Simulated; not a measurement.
Forms of TeS2F2: one energy to predict

The calculation used DFT PBE, scalar-relativistic, plane waves, PAW. Settings: cutoff 420 eV, Γ-centred meshes spaced at most about 0.3 Å⁻¹, and about 0.25 Å⁻¹ or finer for metals (2π included), Gaussian smearing. No spin polarisation.

These are static total energies at zero pressure. Rows are sorted by volume; energies count from the lowest form computed. Coordination counts F atoms around S and Te (those within 1.25 times the shortest such distance or 1.15 times the sum of covalent radii; the shortest distance is added where it is long for a bond).

| row | form | source | atoms | coordination | V (Å³/atom) | gap on mesh (eV) | ΔE (meV/atom) |
| --- | --- | --- | --- | --- | --- | --- | --- |
| 1 | P4/mmm | invented | 5 | Te 8 from 3.3 Å, S 4 from 2.5 Å | 16.1 | 0 | 336 |
| 2 | I4/mmm | invented | 5 | Te 8 from 3.3 Å, S 4 from 2.5 Å | 16.4 | 0 | ? |
| 3 | P4/mmm | invented | 5 | Te 2 from 3.1 Å, S 1 | 17.4 | 0 | 329 |
| 4 | P6/mmm | invented | 5 | Te 12 from 3.5 Å, S 2 from 2.0 Å | 17.7 | 0 | 186 |
| 5 | I4/mmm | invented | 5 | Te 2, S 4 from 2.7 Å | 18.2 | 0 | 377 |
| 6 | P-3m1 | invented | 5 | Te 6 from 3.0 Å, S 3 from 2.4 Å | 19.3 | 0 | 30 |
| 7 | P6/mmm | invented | 5 | Te 6 from 2.4 Å, S 6 from 3.3 Å | 25.7 | 0.35 | 0 |

The cell of row 2:

```
CELL_PARAMETERS angstrom
-1.97522 1.97522 5.24811
1.97522 -1.97522 5.24811
1.97522 1.97522 -5.24811
ATOMIC_POSITIONS crystal
Te 0.00000 0.00000 0.00000
S 0.59894 0.59894 0.00000
S 0.40106 0.40106 0.00000
F 0.25000 0.75000 0.50000
F 0.75000 0.25000 0.50000
```

Q: How far above the lowest form does the open row lie?

A: 0.32 eV/atom, which puts it above row 4 and below row 3. The shortest distance is 2.08 Å (S–S) in row 2 and 2.20 Å (Te–S) in the lowest form (row 7). Row 2 holds S–S pairs (shortest 2.08 Å); in the lowest form (row 7) the shortest S–S distance is 4.01 Å.

An observed structure of this formula, if there is one, may be missing.

The k mesh leaves some 4 meV/atom of noise in the energy of each metallic cell. No dispersion correction is applied, so the spacing and binding between layers, chains or molecules are poorly described (P6/mmm at 25.7 Å³/atom, P-3m1, I4/mmm at 16.4 Å³/atom, P4/mmm at 16.1 Å³/atom, I4/mmm at 18.2 Å³/atom), and this can change margins and order among such cells. These runs have no spin–orbit coupling, which can matter for Te. Kohn–Sham gaps at this level usually fall short of measured ones. The missing spin–orbit coupling can work the other way here. Cells relaxed within their symmetry can be saddle points. Some candidate types were left out of the draw beforehand, so a known form may be missing.
